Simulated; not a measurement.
## BeZn₃Se₄: which arrangement of Be and Zn?

These are results of an electronic-structure code, DFT PBE, scalar-relativistic, plane waves, PAW, not measurements. Settings: cutoff 420 eV, Γ-centred meshes spaced at most about 0.3 Å⁻¹ (2π included), Gaussian smearing. No spin polarisation.

Temperature and zero-point effects are left out. Each row is a relaxed arrangement of Be and Zn on shared sites of the zinc blende type. The column n gives the unlike atoms among the 12 nearest shared sites, averaged over those sites; energies count from the lowest row.

| row | space group | source | atoms | n (of 12) | V (Å³/atom) | gap on mesh (eV) | ΔE (meV/atom) |
| --- | --- | --- | --- | --- | --- | --- | --- |
| 1 | P-4m2 (No. 115) | invented | 8 | 4.00 | 21.90 | 1.63 | ? |
| 2 | Pmm2 (No. 25) | invented | 8 | 5.00 | 21.86 | 1.65 | 0.0 |
| 3 | P-43m (No. 215) | invented | 8 | 6.00 | 21.86 | 1.76 | 0.6 |

The cell of row 1:

```
Be Zn Se
1.0
     3.94068    0.00000    0.00000
     0.00000    3.94068    0.00000
     0.00000    0.00000   11.28261
Be Zn Se
1 3 4
Cartesian
  0.0000 0.0000 5.6413
  0.0000 0.0000 0.0000
  1.9703 1.9703 2.9546
  1.9703 1.9703 8.3280
  1.9703 0.0000 1.4776
  0.0000 1.9703 4.4447
  1.9703 0.0000 6.8379
  0.0000 1.9703 9.8050
```

Question: Estimate the missing energy, and say where the row ranks.

Answer: 6.0 meV/atom, above row 3, the highest. It has the fewest unlike neighbours and lies highest, so they lower the energy here. Row 1: Be has 4 Se at 2.31 Å; around Zn on a site of symmetry -4m2 lie 4 Se at 2.46 Å; Zn on a site of symmetry 2mm has 4 Se at 2.46–2.47 Å; Se on its first site is surrounded by 4 Zn at 2.46 Å; 1 more site not described.

Kohn–Sham gaps at this level usually fall short of measured ones. Only small cells were tried; in real samples the shared sites are often disordered. Some structure types and database cells were kept out of the candidates from the start, so a known form may be missing.

Timing: 3 of the runs behind this (PBE cell relaxation; inputs of 8 atoms) took 2.2 to 5.9 min of wall time each, on one thread of AMD EPYC 7R43 (Zen 3). Launch command: `dft run input.yaml --threads 1 --pin off --max-ram 2560MiB --backend cpu --events-out ev --progress --plain --runs-dir out`. The hosts were shared, and the program was a development build.
